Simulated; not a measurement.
All numbers below come from DFT PBE, scalar-relativistic, plane waves, PAW. All cells share a 420 eV cutoff and Γ-centred k meshes spaced at most about 0.3 Å⁻¹ (about 0.25 or finer for metals, 2π included). No spin polarisation in the final relaxations.

These are static total energies at zero pressure.

Two forms of Sn₃SbSe were relaxed alike.

A.

```xyz
5
Lattice="5.5426 0.0000 0.0000 0.0000 5.5426 0.0000 0.0000 0.0000 5.5426" Properties=species:S:1:pos:R:3 pbc="T T T"
Sn    2.7713    0.0000    2.7713
Sn    0.0000    2.7713    2.7713
Sn    2.7713    2.7713    0.0000
Sb    0.0000    0.0000    0.0000
Se    2.7713    2.7713    2.7713
```

B.

```xyz
5
Lattice="5.7624 0.0000 0.0000 0.0000 5.7624 0.0000 0.0000 0.0000 5.7624" Properties=species:S:1:pos:R:3 pbc="T T T"
Sn    0.0000    2.8812    2.8812
Sn    2.8812    0.0000    2.8812
Sn    2.8812    2.8812    0.0000
Sb    2.8812    2.8812    2.8812
Se    0.0000    0.0000    0.0000
```

Question: Which placement of the atoms is lower in energy, and by how much?

Answer: A is lower, by 0.33 eV/atom. The two share one framework of sites and differ in which element sits where. A has the antiperovskite type, space group Pm-3m (No. 221), 34.1 Å³/atom and no gap on its mesh; B has the antiperovskite type, space group Pm-3m (No. 221), 38.3 Å³/atom and no gap. Counting Sb or Se atoms around Sn (for each partner element, those within 1.25 times its shortest distance or 1.15 times the sum of covalent radii, where it is the nearest in units of that sum or under 1.3), A and B both have Sn 2. The denser one is the lower, and pressure would at first widen the difference. Even the lower one lies +0.34 eV/atom against the reference forms of the elements (uncorrected), so neither is stable at this level. In A, Sn has 2 Se at 2.77 Å, 4 Sb at 3.92 Å and 8 Sn at 3.92 Å; Sb has 12 Sn at 3.92 Å (long contacts); Se has 6 Sn at 2.77 Å. In B, Sn has 2 Sb at 2.88 Å, 4 Se at 4.07 Å and 8 Sn at 4.07 Å; Sb is surrounded by 6 Sn at 2.88 Å; around Se lie 12 Sn at 4.07 Å (long contacts). Both come from invented guesses. A third cell relaxed alike, in R3m, lies 225 meV/atom below the lower of the two.

Spin–orbit coupling, which can matter for Sb, is left out. Cells relaxed within their symmetry can be saddle points.

Cost: 3 of the runs behind this (PBE cell relaxation; inputs of 5 atoms) took 38 s to 4.6 min of wall time each, on one thread of Arm Neoverse V2. Launch command: `dft run input.yaml --threads 1 --pin off --max-ram 2560MiB --backend cpu --events-out ev --progress --plain --runs-dir out`. The hosts were shared, so the times are rough. The program was a development build.
